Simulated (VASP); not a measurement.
**A VASP 6.6.1 single-point calculation on MgTe**

INCAR

```
NBANDS = 11
ISIF = 2
LWAVE = .FALSE.
LREAL = .FALSE.
LASPH = .TRUE.
IBRION = -1
EDIFF = 1E-7
NELM = 65
ISMEAR = 2
GGA = PE
PREC = Accurate
NSW = 0
ENCUT = 520
SIGMA = 0.1
LCHARG = .FALSE.
```

KPOINTS

```
KPOINTS created by Atomic Simulation Environment
0
Gamma
8 8 8
0 0 0
```

POSCAR

```
Mg Te
 1.0000000000000000
     0.0000000000000000    2.9754042787000001    3.1241744925999999
     2.9754042787000001    0.0000000000000000    3.1241744925999999
     2.9754042787000001    2.9754042787000001    0.0000000000000000
 Mg  Te
   1   1
Cartesian
  0.0000000000000000  0.0000000000000000  0.0000000000000000
  2.9754042787000001  2.9754042787000001  3.1241744925999990
```

The recommended PBE PAW datasets give the neutral cell 8 valence electrons.

Command

```
mpirun -np 1 vasp_std
```

OSZICAR

```
N       E                     dE             d eps       ncg     rms          rms(c)
DAV:   1     0.205670263358E+02    0.20567E+02   -0.30696E+03  1314   0.558E+02
DAV:   2    -0.513682730193E+01   -0.25704E+02   -0.24498E+02  1587   0.822E+01
DAV:   3    -0.646674510768E+01   -0.13299E+01   -0.13277E+01  1654   0.199E+01
DAV:   4    -0.648103744838E+01   -0.14292E-01   -0.14291E-01  1486   0.244E+00
DAV:   5    -0.648134752857E+01   -0.31008E-03   -0.31008E-03  1569   0.347E-01    0.310E+00
DAV:   6    -0.629316219829E+01    0.18819E+00   -0.28136E-01  1415   0.183E+00    0.203E+00
DAV:   7    -0.625096817072E+01    0.42194E-01   -0.19797E-01  1477   0.161E+00    0.855E-01
DAV:   8    -0.625004523802E+01    0.92293E-03   -0.96560E-03  1442   0.479E-01    0.177E-01
DAV:   9    -0.625005255008E+01   -0.73121E-05   -0.37140E-04  1542   0.106E-01    0.714E-02
DAV:  10    -0.625005503217E+01   -0.24821E-05   -0.34600E-05  1487   0.287E-02    0.125E-02
DAV:  11    -0.625005580087E+01   -0.76871E-06   -0.41240E-06  1522   0.110E-02    0.124E-02
DAV:  12    -0.625005518621E+01    0.61466E-06   -0.12664E-07  1512   0.212E-03    0.403E-03
DAV:  13    -0.625005510497E+01    0.81246E-07   -0.25491E-07  1344   0.178E-03
   1 F= -.62500551E+01 E0= -.62500663E+01  d E =0.446714E-04
```

Standard output (part)

```
POSCAR found type information on POSCAR MgTe
 POSCAR found :  2 types and       2 ions
 LDA part: xc-table for (Slater+PW92), standard interpolation
 POSCAR, INCAR and KPOINTS ok, starting setup
 WAVECAR not read
 entering main loop
```

From OUTCAR

```
k-points           NKPTS =     59   k-points in BZ     NKDIM =     59   number of bands    NBANDS=     11

   NELECT =       8.0000    total number of electrons

   dimension x,y,z NGX =    32 NGY =   32 NGZ =   32
   dimension x,y,z NGXF=    64 NGYF=   64 NGZF=   64

  energy-cutoff  :      520.00
  volume of cell :       55.32
      direct lattice vectors                 reciprocal lattice vectors
     0.000000000  2.975404279  3.124174493    -0.168044391  0.168044391  0.160042277
     2.975404279  0.000000000  3.124174493     0.168044391 -0.168044391  0.160042277
     2.975404279  2.975404279  0.000000000     0.168044391  0.168044391 -0.160042277

 k-points in reciprocal lattice and weights: KPOINTS created by Atomic Simulation Env
   0.00000000  0.00000000  0.00000000       0.002
   0.12500000  0.00000000  0.00000000       0.016
   0.25000000  0.00000000  0.00000000       0.016
   0.37500000 -0.00000000  0.00000000       0.016
   0.50000000  0.00000000  0.00000000       0.008
   0.12500000  0.12500000  0.00000000       0.004
   0.25000000  0.12500000  0.00000000       0.016
   0.37500000  0.12500000  0.00000000       0.016
   ...

 E-fermi :   4.3401

 k-point     1 :       0.0000    0.0000    0.0000
  band No.  band energies     occupation
      1      -7.0797      2.00000
      2       3.9790      1.99998
      3       3.9790      1.99998
      4       4.2338      2.09687
      5       5.9496      0.00000
      6       9.8577      0.00000
      7      10.2538      0.00000
      8      10.2538      0.00000
      9      11.5023      0.00000
     10      11.8540      0.00000
     11      12.5346      0.00000

 k-point     2 :       0.1250    0.0000    0.0000
  band No.  band energies     occupation
      1      -6.9616      2.00000
      2       2.8695      2.00000
      3       3.9269      2.00000
      4       4.0529      1.99895
      5       6.8640      0.00000
      6       9.8439      0.00000
      7       9.9981      0.00000
      8      10.4264      0.00000
      9      10.8010      0.00000
     10      11.1640      0.00000
     11      11.9391      0.00000

 k-point     3 :       0.2500    0.0000    0.0000
  band No.  band energies     occupation
      1      -6.6421      2.00000
      2       1.2377      2.00000
      3       3.8096      2.00000
      4       3.8156      2.00000
      5       7.3724      0.00000
      6       9.1122      0.00000
      7       9.6444      0.00000
      8      10.3451      0.00000
      9      11.4872      0.00000
     10      11.7479      0.00000
     11      11.7530      0.00000

 k-point     4 :       0.3750   -0.0000    0.0000
  band No.  band energies     occupation
      1      -6.2534      2.00000
      2      -0.0206      2.00000
      3       3.6037      2.00000
      4       3.7216      2.00000
      5       7.2534      0.00000
      6       8.5601      0.00000
      7       8.9274      0.00000
      8      10.1547      0.00000
      9      12.7488      0.00000
     10      13.2562      0.00000
     11      13.4316      0.00000

 k-point     5 :       0.5000    0.0000    0.0000
  band No.  band energies     occupation
      1      -6.0613      2.00000
      2      -0.5125      2.00000
      3       3.5261      2.00000
      4       3.6870      2.00000
      5       7.1691      0.00000
      6       8.3803      0.00000
      7       8.6785      0.00000
      8       9.9542      0.00000
      9      13.9789      0.00000
     10      14.9785      0.00000
     11      15.2366      0.00000

 ...

  Total       -0.2160047     -0.2160047     -1.0347615      0.0000000      0.0000000      0.0000000
  in kB       -6.2562861     -6.2562861    -29.9704731      0.0000000      0.0000000      0.0000000
  external PRESSURE =     -14.1610151 kB  Pullay stress =       0.0000000 kB

 POSITION                                       TOTAL-FORCE (eV/Angst)
 -----------------------------------------------------------------------------------
      0.00000      0.00000      0.00000         0.000000     -0.000000      0.000000
      2.97540      2.97540      3.12417         0.000000      0.000000      0.000000
 -----------------------------------------------------------------------------------
    total drift:                               -0.000000     -0.000000      0.000000

  FREE ENERGIE OF THE ION-ELECTRON SYSTEM (eV)
  ---------------------------------------------------
  free  energy   TOTEN  =        -6.2500551050 eV

  energy  without entropy=       -6.2500997764  energy(sigma->0) =       -6.25006627
```

It converged. Results: gap between bands v and c on the k mesh 0.18 eV; least direct gap on the k mesh 1.72 eV; pressure -1.4 GPa. Band v is the last that the valence electrons fill when counted band by band, and c is the next.

On sound settings PBE gives a gap of 0.18 eV on its mesh and a pressure of -1.4 GPa for the intended cell.

The run took about 18 s on one core of a shared host (Intel Xeon Platinum 8488C) and held 0.2 GiB at most.
